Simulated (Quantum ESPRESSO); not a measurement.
**AlN (F-43m): modes at Γ and the response to a field**

Aim: the zone-centre modes of AlN (F-43m).

Main program and level: Quantum ESPRESSO 7.5; DFT LDA, scalar-relativistic, plane waves, PseudoDojo norm-conserving pseudopotentials.

## (1) The starting structure

The structure is cubic, space group F-43m (No. 216). The conventional cell has a = 4.368 Å, b = 4.368 Å, c = 4.368 Å, α = 90.00°, β = 90.00°, γ = 90.00°. Nearest to Al lie 4 N at 1.89 Å. N has 4 Al at 1.89 Å nearest. Farther neighbours and most contacts between anions are not listed.

## (2) A probe with smearing

A cheap run with smearing and empty bands tells whether the crystal has a gap, which decides between fixed occupations and smearing later on.

Input file probe.in:

```
&CONTROL
  calculation = 'scf'
  prefix      = 'x'
  outdir      = './tmp'
  pseudo_dir  = './pseudo'
  tprnfor     = .true.
  tstress     = .true.
  verbosity   = 'high'
/
&SYSTEM
  ibrav       = 0
  nat         = 2
  ntyp        = 2
  ecutwfc     = 92.0
  occupations = 'smearing'
  smearing    = 'gaussian'
  degauss     = 0.01
/
&ELECTRONS
  conv_thr         = 1.0d-07
  mixing_beta      = 0.7
  electron_maxstep = 100
/
ATOMIC_SPECIES
 Al     26.9815  Al.upf
 N      14.0070  N.upf
CELL_PARAMETERS angstrom
    -2.183993560    0.000000000    2.183993560
     0.000000000    2.183993560    2.183993560
    -2.183993560    2.183993560    0.000000000
ATOMIC_POSITIONS crystal
 Al     0.000000000   0.000000000   0.000000000
 N      0.750000000   0.750000000   0.750000000
K_POINTS automatic
 8 8 8 0 0 0
```

On the command line:

```console
> OMP_NUM_THREADS=1 mpirun -n 4 pw.x -nk 4 -in probe.in > probe.out
```

The program printed:

```text
[banners, grids, parts of the stress and lines that vanish by symmetry left out]
Program PWSCF v.7.5
     Message from routine setup:
     using ibrav=0 with symmetry is DISCOURAGED, use correct ibrav instead
[...]
kinetic-energy cutoff     =      92.0000  Ry
     charge density cutoff     =     368.0000  Ry
     scf convergence threshold =      1.0E-07
[...]
Exchange-correlation= SLA  PW   NOGX NOGC
                           (   1   4   0   0   0   0   0)
[...]
24 Sym. Ops. (no inversion) found
[...]
(     0          1          0      )
                  (     0          0          1      )
[...]
(  0.0000000  1.0000000  0.0000000 )
                  ( -0.0000000 -0.0000000  1.0000000 )
[...]
(     1          0         -1      )
                  (     0          0         -1      )
[...]
(  0.0000000  1.0000000  0.0000000 )
[...]
(    -1          0          1      )
                  (    -1          0          0      )
[...]
( -0.0000000 -0.0000000  1.0000000 )
                  (  0.0000000 -1.0000000 -0.0000000 )
[...]
number of k points=    29  Gaussian smearing, width (Ry)=  0.0100
[...]
End of self-consistent calculation
[...]
the Fermi energy is     9.0383 ev
!    total energy              =     -25.68365539 Ry
[...]
convergence has been achieved in   9 iterations
[...]
atom    1 type  1   force =     0.00000000   -0.00000000    0.00000000
     atom    2 type  2   force =    -0.00000000    0.00000000   -0.00000000
[...]
Total force =     0.000000     Total SCF correction =     0.000000
[...]
total   stress  (Ry/bohr**3)                   (kbar)     P=      -48.28
[...]
XML data file, charge density, pseudopotentials, collected wavefunctions

   JOB DONE.
```

It took 3 s on 4 MPI ranks of Arm Neoverse V1, shared host.

Numbers from this step:

| Item | Value |
| --- | --- |
| volume per atom | 10.42 Å³ |
| pressure | -4.828 GPa |
| gap on the k-mesh | 3.258 eV |

A gap of 3.3 eV opens on this mesh, so the crystal is taken as an insulator; the start stands at -4.8 GPa.

## (3) Relaxation

The relaxation runs at a cutoff a fifth above that of the response, since stress converges more slowly with the basis than frequencies do. Forces and stress are brought to rest with tight thresholds.

Input file relax.in:

```
&CONTROL
  calculation   = 'vc-relax'
  prefix        = 'x'
  outdir        = './tmp'
  pseudo_dir    = './pseudo'
  tprnfor       = .true.
  tstress       = .true.
  forc_conv_thr = 2.0d-05
  etot_conv_thr = 1.0d-07
  nstep         = 40
/
&SYSTEM
  ibrav       = 0
  nat         = 2
  ntyp        = 2
  ecutwfc     = 110
  occupations = 'fixed'
  nbnd        = 6
/
&ELECTRONS
  conv_thr         = 1.0d-11
  mixing_beta      = 0.7
  electron_maxstep = 100
/
&IONS
/
&CELL
  press_conv_thr = 0.2
/
ATOMIC_SPECIES
 Al     26.9815  Al.upf
 N      14.0070  N.upf
CELL_PARAMETERS angstrom
    -2.183993560    0.000000000    2.183993560
     0.000000000    2.183993560    2.183993560
    -2.183993560    2.183993560    0.000000000
ATOMIC_POSITIONS crystal
 Al     0.000000000   0.000000000   0.000000000
 N      0.750000000   0.750000000   0.750000000
K_POINTS automatic
 8 8 8 0 0 0
```

On the command line:

```console
> OMP_NUM_THREADS=1 mpirun -n 4 pw.x -nk 4 -in relax.in > relax.out
```

The program printed:

```text
[banners, grids, parts of the stress and lines that vanish by symmetry left out]
[banner, memory and clock lines left out]
Program PWSCF v.7.5

[...]
kinetic-energy cutoff     =     110.0000  Ry
     charge density cutoff     =     440.0000  Ry
     scf convergence threshold =      1.0E-11
[...]
energy convergence thresh.=      1.0E-07
     force convergence thresh. =      2.0E-05
     press convergence thresh. =      2.0E-01
     Exchange-correlation= SLA  PW   NOGX NOGC
                           (   1   4   0   0   0   0   0)
[...]
24 Sym. Ops. (no inversion) found
[...]
number of k points=    29
[...]
End of self-consistent calculation
[...]
highest occupied, lowest unoccupied level (ev):     6.6468    9.9052
!    total energy              =     -25.68370824 Ry
[...]
convergence has been achieved in  12 iterations
[...]
atom    1 type  1   force =     0.00000000    0.00000000   -0.00000000
     atom    2 type  2   force =    -0.00000000   -0.00000000    0.00000000
     Total force =     0.000000     Total SCF correction =     0.000000
[...]
total   stress  (Ry/bohr**3)                   (kbar)     P=      -48.38
[...]
number of bfgs steps    =   0
[...]
CELL_PARAMETERS (angstrom)
[...]
ATOMIC_POSITIONS (crystal)
Al              -0.0000000000       -0.0000000000        0.0000000000
N                0.7500000000        0.7500000000        0.7500000000
[...]
New effective cutoffs (rho, wfc):  445.34  111.81
[...]
End of self-consistent calculation
[...]
highest occupied, lowest unoccupied level (ev):     6.9048   10.1756
!    total energy              =     -25.68426995 Ry
[...]
convergence has been achieved in   9 iterations
[...]
atom    1 type  1   force =    -0.00000000   -0.00000000    0.00000000
     atom    2 type  2   force =     0.00000000    0.00000000   -0.00000000
     Total force =     0.000000     Total SCF correction =     0.000000
[...]
total   stress  (Ry/bohr**3)                   (kbar)     P=        1.35
[...]
number of bfgs steps    =   1
[...]
CELL_PARAMETERS (angstrom)
[...]
ATOMIC_POSITIONS (crystal)
Al               0.0000000000       -0.0000000000        0.0000000000
N                0.7500000000        0.7500000000        0.7500000000
[...]
New effective cutoffs (rho, wfc):  445.14  111.76
[...]
End of self-consistent calculation
[...]
highest occupied, lowest unoccupied level (ev):     6.8978   10.1683
!    total energy              =     -25.68427035 Ry
[...]
convergence has been achieved in   9 iterations
[...]
atom    1 type  1   force =    -0.00000000    0.00000000   -0.00000000
     atom    2 type  2   force =    -0.00000000    0.00000000    0.00000000
     Total force =     0.000000     Total SCF correction =     0.000000
[...]
total   stress  (Ry/bohr**3)                   (kbar)     P=       -0.05
[...]
number of bfgs steps    =   2
[...]
small trust_radius: resetting bfgs history
[...]
CELL_PARAMETERS (angstrom)
[...]
ATOMIC_POSITIONS (crystal)
Al               0.0000000000       -0.0000000000        0.0000000000
N                0.7500000000        0.7500000000        0.7500000000
[...]
New effective cutoffs (rho, wfc):  445.15  111.77
[...]
End of self-consistent calculation
[...]
highest occupied, lowest unoccupied level (ev):     6.8980   10.1685
!    total energy              =     -25.68427035 Ry
[...]
convergence has been achieved in   6 iterations
[...]
atom    1 type  1   force =    -0.00000000   -0.00000000    0.00000000
     atom    2 type  2   force =     0.00000000    0.00000000    0.00000000
     Total force =     0.000000     Total SCF correction =     0.000000
[...]
total   stress  (Ry/bohr**3)                   (kbar)     P=        0.00
[...]
bfgs converged in   4 scf cycles and   3 bfgs steps
[...]
End of BFGS Geometry Optimization
     Final enthalpy           =     -25.6842703519 Ry
     File ./tmp/x.bfgs deleted, as requested
[...]
CELL_PARAMETERS (angstrom)
[...]
ATOMIC_POSITIONS (crystal)
Al               0.0000000000       -0.0000000000        0.0000000000
N                0.7500000000        0.7500000000        0.7500000000
[...]
Final scf calculation at the relaxed structure.
[...]
kinetic-energy cutoff     =     110.0000  Ry
     charge density cutoff     =     440.0000  Ry
     scf convergence threshold =      1.0E-13
[...]
press convergence thresh. =      2.0E-01
     Exchange-correlation= SLA  PW   NOGX NOGC
                           (   1   4   0   0   0   0   0)
[...]
24 Sym. Ops. (no inversion) found
[...]
number of k points=    29
[...]
c_bands:  1 eigenvalues not converged
     c_bands:  1 eigenvalues not converged
     c_bands:  1 eigenvalues not converged
[...]
End of self-consistent calculation
[...]
highest occupied, lowest unoccupied level (ev):     6.8980   10.1685
!    total energy              =     -25.68426523 Ry
[...]
convergence has been achieved in  26 iterations
[...]
atom    1 type  1   force =     0.00000000    0.00000000    0.00000000
     atom    2 type  2   force =     0.00000000    0.00000000    0.00000000
     Total force =     0.000000     Total SCF correction =     0.000000
[...]
total   stress  (Ry/bohr**3)                   (kbar)     P=       -0.00
[...]
XML data file, charge density, pseudopotentials, collected wavefunctions
```

It took 17 s on 4 MPI ranks.

The steps of the relaxation:

```tsv
step	energy less that of the first step (eV)	largest force (eV/Å)	pressure (GPa)	volume (Å³)
1	0.0000	0.0000	-4.84	20.83
2	-0.0076	0.0000	0.14	20.32
3	-0.0076	0.0000	-0.01	20.34
4	-0.0076	0.0000	0.00	20.34
5	-0.0076	0.0000	0.00	20.34
```

```tsv
conventional cell, symmetrised	before	after	change
a (Å)	4.368	4.333	-0.8 %
b (Å)	4.368	4.333	-0.8 %
c (Å)	4.368	4.333	-0.8 %
volume (Å³/atom)	10.42	10.17	-2.4 %
```

Final coordinates:

```xyz
2
Lattice="-2.1665 0.0000 2.1665 0.0000 2.1665 2.1665 -2.1665 2.1665 0.0000" Properties=species:S:1:pos:R:3 pbc="T T T"
Al    0.0000    0.0000    0.0000
N    -3.2497    3.2497    3.2497
```

The last row of the table of steps is pw.x's closing run on a basis chosen anew for the final cell, so its energy can jump.

This step gave:

* volume per atom: 10.17 Å³
* pressure: 0 GPa
* gap on the k-mesh: 3.271 eV

The volume changes by -2.4 % from the cell with which this run began.

## (4) Self-consistent run for the response

Perturbation theory inherits every error of the wavefunctions, so the threshold is set near the limit of the arithmetic. With a gap, occupations are fixed, which also allows the response to an electric field.

Input file scf.in:

```
&CONTROL
  calculation = 'scf'
  prefix      = 'x'
  outdir      = './tmp'
  pseudo_dir  = './pseudo'
  tprnfor     = .true.
  tstress     = .true.
/
&SYSTEM
  ibrav       = 0
  nat         = 2
  ntyp        = 2
  ecutwfc     = 92.0
  occupations = 'fixed'
  nbnd        = 6
/
&ELECTRONS
  conv_thr         = 1.0d-12
  mixing_beta      = 0.7
  electron_maxstep = 100
/
ATOMIC_SPECIES
 Al     26.9815  Al.upf
 N      14.0070  N.upf
CELL_PARAMETERS angstrom
    -2.166497951    0.000000000    2.166497951
     0.000000000    2.166497951    2.166497951
    -2.166497951    2.166497951    0.000000000
ATOMIC_POSITIONS crystal
 Al     0.000000000   0.000000000   0.000000000
 N      0.750000000   0.750000000   0.750000000
K_POINTS automatic
 8 8 8 0 0 0
```

On the command line:

```console
> OMP_NUM_THREADS=1 mpirun -n 4 pw.x -nk 4 -in scf.in > scf.out
```

The program printed:

```text
[banners, grids, parts of the stress and lines that vanish by symmetry left out]
[banner, memory and clock lines left out]
Program PWSCF v.7.5

[...]
kinetic-energy cutoff     =      92.0000  Ry
     charge density cutoff     =     368.0000  Ry
     scf convergence threshold =      1.0E-12
[...]
Exchange-correlation= SLA  PW   NOGX NOGC
                           (   1   4   0   0   0   0   0)
[...]
24 Sym. Ops. (no inversion) found
[...]
number of k points=    29
[...]
End of self-consistent calculation
[...]
highest occupied, lowest unoccupied level (ev):     6.8981   10.1686
!    total energy              =     -25.68421127 Ry
[...]
convergence has been achieved in  15 iterations
[...]
atom    1 type  1   force =    -0.00000000   -0.00000000   -0.00000000
     atom    2 type  2   force =     0.00000000    0.00000000    0.00000000
     Total force =     0.000000     Total SCF correction =     0.000000
[...]
total   stress  (Ry/bohr**3)                   (kbar)     P=        0.17
[...]
XML data file, charge density, pseudopotentials, collected wavefunctions
```

Run time: 3.9 s. Hardware: 4 MPI ranks.

This step gave:

| Item | Value |
| --- | --- |
| pressure | 0.017 GPa |
| gap on the k-mesh | 3.270 eV |

The cell stands at 0.017 GPa, close enough for phonons.

[end of part 1 of 4]

[Host names and launcher messages were left out of these logs when they were recorded.]

[Logs are printed without paths, hosts, clocks, repeated set-up lines and the standing remarks that a program may print on its own settings, such as how far it seeks lower states.]

[Hosts, paths, dates, database ids (printed as entryN), source tags and the programs' standing remarks are cut or masked in the printed files.]
